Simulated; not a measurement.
Structure optimisation: gallium, simple cubic

Computed with DFT, PBE, plane waves (420 eV) with PAW, scalar-relativistic.

k-point mesh 11×11×11, Fermi-Dirac smearing 0.1 eV, no spin polarisation. Cell and atoms relax.

Starting structure:

```yaml
crystal:
  lattice:
    - [2.7660252371, 0.0, 0.0]
    - [0.0, 2.7660252371, 0.0]
    - [0.0, 0.0, 2.7660252371]
  atoms:
    - { symbol: Ga, position: [0.0, 0.0, 0.0] }
hamiltonian:
  xc: pbe
  pseudopotentials:
    kind: paw
    paw:
      Ga: "pseudopotentials/Ga.paw"
basis:
  ecutwfc: 420
  fft_grid_basis: typed
kpoints:
  mp_grid: { grid: [11, 11, 11], shift: [0, 0, 0] }
magnetization:
  spin_polarized: false
scf:
  occupations: { method: fermi_dirac, width: 0.1 }
relax:
  max_steps: 60
  f_tol: 0.01
  cell: {}
```

Question: The pressure at the start is -1.8 GPa. By how much does the volume change?

Answer: From 21.16 to 20.16 Å³ per atom, -4.7 %. The final cell has a = 2.722 Å.

Question: How much energy does the relaxation gain?

Answer: 5.8 meV per atom.

Path of the relaxation (the plane waves are chosen anew near the end, which can shift the energy a little):

| step | E − E(final) (meV/atom) | V (Å³/atom) | P (GPa) | max force (eV/Å) |
| --- | --- | --- | --- | --- |
| 0 | 5.79 | 21.163 | -1.82 | 0.000 |
| 1 | 0.04 | 20.384 | -0.42 | 0.000 |
| 2 | -0.28 | 20.165 | 0.03 | 0.000 |
| 3 | 0.00 | 20.165 | 0.04 | 0.000 |

Run time: the PBE relaxation behind this needed 5.6 s of wall time on one thread (processor not recorded). The program was a development build.
